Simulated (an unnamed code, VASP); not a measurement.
**Two plane-wave programs on Fe**

INCAR

```
SYSTEM = Fe
AGGAC = 1.0 ; AGGAX = 1.0
ALDAC = 0.0 ; ALDAX = 1.0
ALGO = Normal ; EDIFF = 1E-7
ENCUT = 520 ; GGA = B5
ISIF = 2 ; ISMEAR = -1
LASPH = .TRUE. ; LCHARG = .FALSE.
LREAL = .FALSE. ; LWAVE = .FALSE.
NBANDS = 15 ; NELM = 80
PREC = Accurate ; SIGMA = 0.1
```

KPOINTS

```
k-points
0
G
  12 12 12
  0 0 0
```

The input POSCAR:

```
Fe
1.0
    0.0000000000      2.5042491950      2.5042491950
    2.5042491950      0.0000000000      2.5042491950
    2.5042491950      2.5042491950      0.0000000000
Fe
2
Direct
    0.1250000000      0.1250000000      0.1250000000
    0.8750000000      0.8750000000      0.8750000000
```

Input for the unnamed code:

```yaml
crystal:
  lattice:
    - [0.0, 2.504249195, 2.504249195]
    - [2.504249195, 0.0, 2.504249195]
    - [2.504249195, 2.504249195, 0.0]
  atoms:
    - { symbol: Fe, position: [0.125, 0.125, 0.125] }
    - { symbol: Fe, position: [0.875, 0.875, 0.875] }
hamiltonian:
  xc: blyp
  pseudopotentials:
    kind: paw
    paw:
      Fe: "pseudopotentials/Fe.paw"
basis:
  ecutwfc: 420
  fft_grid_basis: typed
kpoints:
  mp_grid: { grid: [12, 12, 12], shift: [0, 0, 0] }
magnetization:
  spin_polarized: false
scf:
  occupations: { method: fermi_dirac, width: 0.1 }
  lower_state_search: "off"
output:
  stress: true
  write_density: true
  write_potential: true
  elf: true
  volumetric_format: npy
```

Alike in both runs: task single point; functional BLYP; k mesh 12 × 12 × 12; occupations fermi-dirac, width 0.1 eV; no spin polarisation.

```csv
,VASP,unnamed code
version,VASP 6.6.1,unnamed code
potentials or method,"VASP PAW PBE potentials, release 64 (Fe)","plane waves (420 eV) with PAW, scalar-relativistic"
plane-wave cutoff (eV),520,420
valence electrons in the cell,16,32
```

|  | VASP | unnamed code | unnamed code less VASP |
| --- | --- | --- | --- |
| pressure (GPa) | -5.5 | -5.0 | +0.59 |

The functional is the same, so the differences come from potentials, cutoffs and numerics. The two sets of potentials don't hold the same shells in valence.

Caveats: the PAW data sets were made with another functional, which shifts forces and pressure a little (VASP); the run has no spin polarisation. Spin polarisation is off, so any magnetic state and its effect on volume and gap are missing.

How long it took:

|  | unnamed code | VASP |
| --- | --- | --- |
| wall time | 2.1 s | not given |
| run on | 2 threads | 1 core |
| processor | Intel Xeon Platinum 8259CL (Skylake/Cascade Lake) | Intel Xeon Platinum 8259CL (Skylake/Cascade Lake) |
| launch command | not recorded | `mpirun -np 1 vasp_std > vasp.out` |

Each time is that of a single run on a shared host, so it is rough. A time includes anything else that the run computed. The unnamed code was a development build.
